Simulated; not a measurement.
Cd2AgAu: reading a single point

```
Ag Cd Au
1.0
    -0.02113    3.34187    3.35190
     3.33920   -0.01873    3.34951
     3.33748    3.33776   -0.01701
Ag Cd Au
1 2 1
Direct
  0.00479 0.00119 0.99091
  0.26596 0.25760 0.23114
  0.80035 0.73201 0.67760
  0.52877 0.54647 0.47510
```

Level: PBE, no spin polarisation; 420 eV; 5×5×5 (shifted by 0, 0.5, 0 steps) mesh; fermi-dirac occupations (width 0.0182 eV); the program, fixed geometry.

Problem. Is it stable against the elements?

Solution. -0.03 eV an atom against the elements' usual phases (free molecules for gases, crystals otherwise, with no correction for O₂ or N₂), too near zero to call. Relaxing would lower it.

Problem. What does the stress say?

Solution. The pressure is 6.6 GPa (compression positive), so with the atoms held at these fractions the cell would first expand; the forces are large, so a full relaxation may end otherwise. The principal stresses 4.0, 6.5, 9.4 GPa differ, so its shape would change too.

Problem. What do density and ELF say about some of the short contacts?

Solution. Cd–Au at 2.55 Å: least valence density 0.46 e/Å³ and ELF 0.21 there. Ag–Cd at 2.67 Å: least valence density 0.31 e/Å³ and ELF 0.18 there. Cd–Cd at 3.08 Å: least valence density 0.17 e/Å³ and ELF 0.19 there. Both are smooth PAW fields, read partly inside the augmentation spheres.

Problem. Is there a gap?

Solution. It is a metal, with about 1.2 states/eV a cell as the mean within 0.25 eV of the Fermi level.

Problem. Which atom feels the largest force, and which way?

Solution. The largest is on Cd3: 2.29 eV/Å, components (1.79, 1.32, 0.52). It makes 153° with the line to a nearest neighbour, Au4 at 2.55 Å, pointing away from it.

Problem. How is the charge shared?

Solution. Bader charges in e: Cd +0.38, Ag -0.12, Au -0.63. In the mean Cd gives up most and Au takes most.

Origin: a strained cell with displaced atoms, so it need not be a known compound. Caveats: the k mesh is coarse if the cell is a metal; atoms or cell far from equilibrium.

The run behind this (4 atoms in its input) needed 21 s (wall time) on 2 threads (processor not recorded). The program was a development build.
